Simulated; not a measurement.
The cell of Al4GeRu is invented: random cell by space group and Wyckoff sites (P4/mmm, No. 123). The dimensions are guesses.

```cif
data_structure
_symmetry_space_group_name_H-M 'P4/mmm'
_symmetry_Int_Tables_number 123
_cell_length_a 4.0525
_cell_length_b 4.0525
_cell_length_c 5.9209
_cell_angle_alpha 90.000
_cell_angle_beta 90.000
_cell_angle_gamma 90.000
_cell_volume 97.24
loop_
_atom_site_label
_atom_site_type_symbol
_atom_site_symmetry_multiplicity
_atom_site_Wyckoff_symbol
_atom_site_fract_x
_atom_site_fract_y
_atom_site_fract_z
_atom_site_occupancy
Al1 Al 4 o 0.80928 0.50000 0.50000 1
Ge1 Ge 1 c 0.50000 0.50000 0.00000 1
Ru1 Ru 1 b 0.00000 0.00000 0.50000 1
```

Theory: DFT PBE, scalar-relativistic, plane waves, PAW. Cutoff 420 eV, Gaussian smearing, Γ-centred meshes. Cell and atoms relax first on a coarse mesh and then on a finer one. In between, the cell is made exact in the group found at 0.06 Å. In metals the finer mesh still leaves noise of several meV/atom or more. The steps can't lower the symmetry of their start. Collinear spin is switched on along the way, since trial moments persisted in a coarse test.

A guess keeps its type if space group and coordination stay and the shape of the cell changes little (axis ratios within about 15 %, angles within 6°); the volume may change.

Question: Will the relaxed cell still be of the starting type?

Answer: It doesn't keep its type. The symmetry stays P4/mmm (No. 123). The volume per atom grows by 34.8 %, from 16.2 to 21.8 Å³. The shortest distance goes from 1.55 Å (Al–Al) to 2.35 Å (Al–Al). The ratio c/a of the conventional cell changes by a factor of 0.41. Counting neighbours within 15 % of an atom's shortest distance, the start has Al 3, Ge 8, Ru 8 and the end Al 5, Ge 8, Ru 10. In detail, at the end Al is surrounded by 1 Al at 2.35 Å, 2 Ge at 2.58 Å, 2 Al at 2.61 Å and 2 Ru at 3.24 Å; around Ge lie 8 Al at 2.58 Å; Ru is surrounded by 8 Al at 3.24 Å and 2 Ru at 3.59 Å.

```
Al Ge Ru
1.0
     6.04104    0.00000    0.00000
     0.00000    6.04104    0.00000
     0.00000    0.00000    3.59109
Al Ge Ru
4 1 1
Direct
  0.80560 0.50000 0.50000
  0.19440 0.50000 0.50000
  0.50000 0.80560 0.50000
  0.50000 0.19440 0.50000
  0.50000 0.50000 0.00000
  0.00000 0.00000 0.50000
```

Energies over the elements count from the elements' standard structures at the same level, with no fitted energy shifts.

Question: At what energy does it end?

Answer: +0.89 eV/atom. It can't be a ground state, since the elements alone are lower.

The last run used collinear spin, a 6×6×10 mesh (in the run's order of axes) for its 6-atom cell and Gaussian smearing of 0.10 eV. The magnetic state reached may not be the lowest. Symmetry constrained the relaxation, so the result can be a saddle point. Another cell of Al4GeRu relaxed alike but without spin, in P1, lies 1.09 eV/atom lower, so this cell isn't the stable form at this level.

Wall-clock times, where recorded: PBE single point (2 runs, 6 atoms), 1.1 to 5.2 s each; PBE cell relaxation (3 runs, 6 to 12 atoms), 22 s to 4.4 min each. They ran on one thread of AMD EPYC 9R45 (Zen 5). Launch command: `dft run input.yaml --threads 1 --pin off --max-ram 2560MiB --backend cpu --events-out ev --progress --plain --runs-dir out`. Each time covers all that its run computed. The hosts were shared with other jobs. The program was a development build.
